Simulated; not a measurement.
# BeO: the cost of one run

Method: DFT LDA, scalar-relativistic.

### Step 1. The structure to begin with

Symmetry: P6_3mc, No. 186, hexagonal system. Conventional cell: a = 2.694 Å, b = 2.694 Å, c = 4.393 Å, α = 90.00°, β = 90.00°, γ = 120.00°. Be (site symmetry 3m) is surrounded by 4 O at 1.65 Å. O (site symmetry 3m) is surrounded by 4 Be at 1.65 Å.

Structure file:

```xyz
4
Lattice="2.6940 0.0000 0.0000 -1.3470 2.3331 0.0000 0.0000 0.0000 4.3930" Properties=species:S:1:pos:R:3 pbc="T T T"
Be    0.0000    1.5554    2.1965
Be    1.3470    0.7777    0.0000
O     0.0000    1.5554    3.8439
O     1.3470    0.7777    1.6474
```

Atoms are numbered in the order of the input: Be1, Be2, O3, O4.

### Step 2. Volume × 0.95, LAPW

input.yaml reads:

```yaml
crystal:
  lattice:
    - [2.6483301603, 0.0, 0.0]
    - [-1.3241650802, 2.2935211964, 0.0]
    - [0.0, 0.0, 4.318527986]
  atoms:
    - { symbol: Be, position: [0.3333333333, 0.6666666667, 0.5] }
    - { symbol: Be, position: [0.6666666667, 0.3333333333, 0.0] }
    - { symbol: O, position: [0.3333333333, 0.6666666667, 0.875] }
    - { symbol: O, position: [0.6666666667, 0.3333333333, 0.375] }
kpoints:
  mp_grid: { grid: [10, 10, 6] }
scf:
  occupations: { method: fermi_dirac, width: 0.01 }
hamiltonian:
  xc: lda
  pseudopotentials: { kind: all_electron, lapw: { basis_error: 0.001 } }
output:
  forces: true
  stress: true
  eigenvalues: true
```

Launch:

```
$ dft run input.yaml --threads 1 --pin off --max-ram 4096MiB --backend cpu --events-out ev --progress --plain --runs-dir out
```

**Question.** How long does this run take on 1 thread of Arm Neoverse V1, shared host, and how much memory does it need?

About 20 s, with a peak of 0.31 GiB.
